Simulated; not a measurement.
Input and steps of a relaxation of cell and atoms on Sn3GeTe4 on the sites of rhombohedral GeTe (relaxed group Cm) (PBE). The start is a rough guess from atomic radii.

```yaml
crystal:
  lattice:
    - [6.31335514, -4.35178605, 0.0]
    - [6.31335514, 4.35178605, 0.0]
    - [-0.31399618, 0.0, 4.563093]
  atoms:
    - { symbol: Ge, position: [0.5038884, 0.5038884, 0.98444638] }
    - { symbol: Te, position: [0.7356116, 0.7356116, 0.05755362] }
    - { symbol: Sn, position: [0.5038884, 0.0038884, 0.48444638] }
    - { symbol: Te, position: [0.7356116, 0.23561159, 0.55755362] }
    - { symbol: Sn, position: [0.0038884, 0.5038884, 0.48444638] }
    - { symbol: Te, position: [0.23561159, 0.7356116, 0.55755362] }
    - { symbol: Sn, position: [0.0038884, 0.0038884, 0.98444638] }
    - { symbol: Te, position: [0.23561159, 0.23561159, 0.05755362] }
kpoints:
  mp_grid: { grid: [4, 4, 6] }
hamiltonian:
  xc: pbe
scf:
  occupations: { method: fermi_dirac, width: 0.02 }
relax:
  f_tol: 0.005
  cell: {}
```

The trajectory has 9 recorded frames, each with positions in Å and forces in eV/Å. Some frames, the last among them, repeat a geometry solved again on a basis re-selected at its cell; pressure is positive in compression.

Step 1: energy 0.0 meV/atom from step 1, largest force component 0.633 eV/Å, pressure +2.68 GPa
```xyz
8
Lattice="6.3134 -4.3518 0.0000 6.3134 4.3518 0.0000 -0.3140 0.0000 4.5631" Properties=species:S:1:pos:R:3:forces:R:3 pbc="T T T"
Ge    6.0533    0.0000    4.4921    0.0899    0.0000   -0.0923
Te    9.2703    0.0000    0.2626   -0.2770    0.0000   -0.6329
Sn    3.0537   -2.1759    2.2106   -0.4415   -0.0259    0.5789
Te    5.9566   -2.1759    2.5442    0.4572    0.6106   -0.1862
Sn    3.0537    2.1759    2.2106   -0.4415    0.0259    0.5789
Te    5.9566    2.1759    2.5442    0.4572   -0.6106   -0.1862
Sn   -0.2600    0.0000    4.4921   -0.4066    0.0000    0.5100
Te    2.9569    0.0000    0.2626    0.5623    0.0000   -0.5700
```

Step 2: energy -21.2 meV/atom from step 1, largest force component 0.441 eV/Å, pressure -1.58 GPa
```xyz
8
Lattice="6.4745 -4.4803 0.0332 6.4745 4.4803 0.0332 -0.2980 0.0000 4.6641" Properties=species:S:1:pos:R:3:forces:R:3 pbc="T T T"
Ge    6.2517    0.0000    4.6038   -0.0689    0.0000   -0.0208
Te    9.3806    0.0000    0.2124    0.2558    0.0000    0.1402
Sn    3.0805   -2.2507    2.3636    0.0370    0.1380   -0.0720
Te    6.2020   -2.0531    2.6220   -0.1015   -0.4406    0.0801
Sn    3.0805    2.2507    2.3636    0.0370   -0.1380   -0.0720
Te    6.2020    2.0531    2.6220   -0.1015    0.4406    0.0801
Sn   -0.2999    0.0000    4.6516    0.3125    0.0000   -0.2285
Te    3.1639    0.0000    0.1975   -0.3704    0.0000    0.0929
```

Step 3: energy -38.0 meV/atom from step 1, largest force component 0.068 eV/Å, pressure -0.63 GPa
```xyz
8
Lattice="6.4164 -4.4666 0.0885 6.4164 4.4666 0.0885 -0.2552 0.0000 4.5992" Properties=species:S:1:pos:R:3:forces:R:3 pbc="T T T"
Ge    6.2386    0.0000    4.5745    0.0293    0.0000   -0.0026
Te    9.3577    0.0000    0.3288    0.0117    0.0000   -0.0190
Sn    3.0686   -2.2198    2.3574   -0.0262   -0.0239    0.0261
Te    6.1431   -2.1267    2.6325    0.0292   -0.0682    0.0130
Sn    3.0686    2.2198    2.3574   -0.0262    0.0239    0.0261
Te    6.1431    2.1267    2.6325    0.0292    0.0682    0.0130
Sn   -0.2184    0.0000    4.5651    0.0191    0.0000   -0.0182
Te    3.0944    0.0000    0.2446   -0.0661    0.0000   -0.0385
```

**Question.** Estimate where the relaxation ends.

**Answer.**
Step 4: energy -39.6 meV/atom from step 1, largest force component 0.057 eV/Å, pressure 0.00 GPa
```xyz
8
Lattice="6.3802 -4.4453 0.0967 6.3802 4.4453 0.0967 -0.2474 0.0000 4.5674" Properties=species:S:1:pos:R:3:forces:R:3 pbc="T T T"
Ge    6.2133    0.0000    4.5532   -0.0108    0.0000    0.0242
Te    9.3121    0.0000    0.3371    0.0135    0.0000   -0.0569
Sn    3.0532   -2.2150    2.3473   -0.0392    0.0049    0.0498
Te    6.1174   -2.1326    2.6230    0.0366    0.0109   -0.0357
Sn    3.0532    2.2150    2.3473   -0.0392   -0.0049    0.0498
Te    6.1174    2.1326    2.6230    0.0366   -0.0109   -0.0357
Sn   -0.2156    0.0000    4.5369   -0.0206    0.0000    0.0432
Te    3.0629    0.0000    0.2413    0.0232    0.0000   -0.0388
```

Step 5: energy -39.9 meV/atom from step 1, largest force component 0.040 eV/Å, pressure -0.01 GPa
```xyz
8
Lattice="6.3771 -4.4511 0.1095 6.3771 4.4511 0.1095 -0.2380 0.0000 4.5543" Properties=species:S:1:pos:R:3:forces:R:3 pbc="T T T"
Ge    6.2138    0.0000    4.5601    0.0055    0.0000    0.0151
Te    9.3084    0.0000    0.3473    0.0080    0.0000   -0.0398
Sn    3.0546   -2.2171    2.3520   -0.0320   -0.0031    0.0394
Te    6.1240   -2.1345    2.6253    0.0241    0.0113   -0.0309
Sn    3.0546    2.2171    2.3520   -0.0320    0.0031    0.0394
Te    6.1240    2.1345    2.6253    0.0241   -0.0113   -0.0309
Sn   -0.2083    0.0000    4.5288   -0.0190    0.0000    0.0343
Te    3.0636    0.0000    0.2392    0.0213    0.0000   -0.0265
```

Step 6: energy -40.4 meV/atom from step 1, largest force component 0.013 eV/Å, pressure 0.00 GPa
```xyz
8
Lattice="6.3671 -4.4518 0.1348 6.3671 4.4518 0.1348 -0.2192 0.0000 4.5315" Properties=species:S:1:pos:R:3:forces:R:3 pbc="T T T"
Ge    6.2205    0.0000    4.5770    0.0133    0.0000   -0.0117
Te    9.3012    0.0000    0.3634   -0.0033    0.0000    0.0068
Sn    3.0488   -2.2172    2.3766   -0.0080   -0.0022    0.0026
Te    6.1327   -2.1319    2.6199   -0.0011    0.0056   -0.0035
Sn    3.0488    2.2172    2.3766   -0.0080    0.0022    0.0026
Te    6.1327    2.1319    2.6199   -0.0011   -0.0056   -0.0035
Sn   -0.1977    0.0000    4.5185    0.0099    0.0000   -0.0028
Te    3.0668    0.0000    0.2332   -0.0016    0.0000    0.0097
```

Step 7: energy -40.4 meV/atom from step 1, largest force component 0.011 eV/Å, pressure +0.02 GPa
```xyz
8
Lattice="6.3637 -4.4554 0.1448 6.3637 4.4554 0.1448 -0.2119 0.0000 4.5262" Properties=species:S:1:pos:R:3:forces:R:3 pbc="T T T"
Ge    6.2303    0.0000    4.5721   -0.0037    0.0000    0.0042
Te    9.2986    0.0000    0.3857    0.0015    0.0000   -0.0081
Sn    3.0445   -2.2200    2.3905   -0.0068    0.0017    0.0023
Te    6.1313   -2.1310    2.6155    0.0108   -0.0064    0.0032
Sn    3.0445    2.2200    2.3905   -0.0068   -0.0017    0.0023
Te    6.1313    2.1310    2.6155    0.0108    0.0064    0.0032
Sn   -0.1848    0.0000    4.5038    0.0015    0.0000    0.0032
Te    3.0693    0.0000    0.2479   -0.0074    0.0000   -0.0103
```

Step 8: energy -40.4 meV/atom from step 1, largest force component 0.003 eV/Å, pressure 0.00 GPa
```xyz
8
Lattice="6.3651 -4.4542 0.1419 6.3651 4.4542 0.1419 -0.2140 0.0000 4.5290" Properties=species:S:1:pos:R:3:forces:R:3 pbc="T T T"
Ge    6.2291    0.0000    4.5734    0.0007    0.0000   -0.0004
Te    9.3006    0.0000    0.3789   -0.0008    0.0000   -0.0013
Sn    3.0437   -2.2190    2.3880   -0.0033    0.0003   -0.0005
Te    6.1333   -2.1318    2.6175    0.0030   -0.0010    0.0014
Sn    3.0437    2.2190    2.3880   -0.0033   -0.0003   -0.0005
Te    6.1333    2.1318    2.6175    0.0030    0.0010    0.0014
Sn   -0.1883    0.0000    4.5096    0.0029    0.0000   -0.0002
Te    3.0682    0.0000    0.2431   -0.0023    0.0000   -0.0001
```

Step 9: energy -40.6 meV/atom from step 1, largest force component 0.003 eV/Å, pressure 0.00 GPa
```xyz
8
Lattice="6.3651 -4.4542 0.1419 6.3651 4.4542 0.1419 -0.2140 0.0000 4.5290" Properties=species:S:1:pos:R:3:forces:R:3 pbc="T T T"
Ge    6.2291    0.0000    4.5734    0.0007    0.0000   -0.0005
Te    9.3006    0.0000    0.3789   -0.0008    0.0000   -0.0012
Sn    3.0437   -2.2190    2.3880   -0.0033    0.0003   -0.0005
Te    6.1333   -2.1318    2.6175    0.0030   -0.0010    0.0015
Sn    3.0437    2.2190    2.3880   -0.0033   -0.0003   -0.0005
Te    6.1333    2.1318    2.6175    0.0030    0.0010    0.0015
Sn   -0.1883    0.0000    4.5096    0.0029    0.0000   -0.0003
Te    3.0682    0.0000    0.2431   -0.0024    0.0000   -0.0001
```

The walk took 8 steps, besides SCFs solved again on a fresh basis, and changed the volume by +2.5 %. The last SCF, on a fresh basis, lies 40.6 meV an atom below the first. At the end: space group Cm (No. 8), monoclinic; a = 12.733 Å, b = 8.908 Å, c = 4.534 Å, β = 91.4° in the conventional setting, 32.13 Å³ an atom. Around Ge lie 3 Te at 2.88–2.89 Å; around Te lie 1 Ge at 2.88 Å and 5 Sn at 3.10–3.46 Å; around Sn lie 6 Te at 3.09–3.28 Å; around Te lie 1 Ge at 2.89 Å and 4 Sn at 3.09–3.42 Å; around Sn lie 6 Te at 3.05–3.46 Å; around Te lie 5 Sn at 3.05–3.26 Å.

Command: `dft run input.yaml --threads 4 --pin off --max-ram 6451MiB --backend cpu --events-out ev --progress --plain --runs-dir out`.

**Question.** It ran on 4 threads of Arm Neoverse N1 (shared host), load about 0.8 per core. About how long did it take, and how much host memory at the peak?

**Answer.** About 3.2 min, with a peak of 0.94 GiB.

Values at 0 K without nuclear motion; spin polarisation is off, and the phase may be a hypothetical one.
